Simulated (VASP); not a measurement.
**VASP 6.6.1 run: BeTe**

INCAR

```
SIGMA = 0.005
GGA = CA
NELM = 120
LREAL = .FALSE.
ISIF = 2
EDIFF = 1E-7
PREC = Accurate
ENCUT = 520
ISMEAR = 1
NSW = 0
LWAVE = .FALSE.
LCHARG = .FALSE.
IBRION = -1
LASPH = .TRUE.
NBANDS = 11
```

KPOINTS

```
KPOINTS created by Atomic Simulation Environment
0
Gamma
6 6 6
0 0 0
```

POSCAR

```
Be Te
 1.0000000000000000
     3.3694999999999999    0.0691000000000000   -0.0328000000000000
     0.0691000000000000    3.3826999999999998   -0.0281000000000000
    -0.0328000000000000   -0.0281000000000000    3.3904000000000001
 Be  Te
   1   1
Cartesian
  3.3828488899999996  3.3996508599999999  3.3187281400000002
  1.6767906500000000  1.7197677699999998  1.6649355900000000
```

The recommended LDA PAW datasets give the neutral cell 8 valence electrons.

Command

```
mpirun -np 1 vasp_std
```

Question: How does this run end, and what does it give?

Answer: It converged. Results: gap between bands v and c on the k mesh -2.41 eV (bands overlap: a metal); least direct gap on the k mesh 0.19 eV; pressure -4.2 GPa; largest force 0.04 eV/Å. Band v is the last that the valence electrons fill when counted band by band, and c is the next.

OSZICAR

```
N       E                     dE             d eps       ncg     rms          rms(c)
DAV:   1     0.175872708507E+02    0.17587E+02   -0.34099E+03  2464   0.601E+02
DAV:   2    -0.557771043708E+01   -0.23165E+02   -0.22448E+02  3286   0.863E+01
DAV:   3    -0.655634663533E+01   -0.97864E+00   -0.97234E+00  3074   0.181E+01
DAV:   4    -0.656425609645E+01   -0.79095E-02   -0.79058E-02  2923   0.194E+00
DAV:   5    -0.656435245123E+01   -0.96355E-04   -0.96354E-04  3000   0.219E-01    0.784E+00
DAV:   6    -0.655624283237E+01    0.81096E-02   -0.96257E-03  2875   0.359E-01    0.485E+00
DAV:   7    -0.655370811635E+01    0.25347E-02   -0.52988E-03  2824   0.378E-01    0.316E-01
DAV:   8    -0.655356573736E+01    0.14238E-03   -0.10139E-03  2890   0.122E-01    0.129E-01
DAV:   9    -0.655351598825E+01    0.49749E-04   -0.29239E-04  2848   0.622E-02    0.914E-02
DAV:  10    -0.655350996016E+01    0.60281E-05   -0.94754E-05  2710   0.341E-02    0.252E-02
DAV:  11    -0.655349887888E+01    0.11081E-04   -0.94006E-06  2998   0.151E-02    0.171E-02
DAV:  12    -0.655349498185E+01    0.38970E-05   -0.68863E-06  2785   0.927E-03    0.548E-03
DAV:  13    -0.655349494425E+01    0.37599E-07   -0.43737E-07  2981   0.358E-03
   1 F= -.65534949E+01 E0= -.65534851E+01  d E =-.295946E-04
```

Standard output (part)

```
POSCAR found type information on POSCAR BeTe
 POSCAR found :  2 types and       2 ions
 LDA part: xc-table for (Slater(with rela. corr.)+CA(PZ))
 , standard interpolation
 POSCAR, INCAR and KPOINTS ok, starting setup
 WAVECAR not read
 entering main loop
```

On sound settings LDA gives a gap of -2.40 eV on its mesh and a pressure of -4.3 GPa for the intended cell.

The VASP run behind this (2 atoms in its input) took 24 s of wall time on one MPI rank of Intel Xeon Platinum 8488C. The host was shared with other jobs.
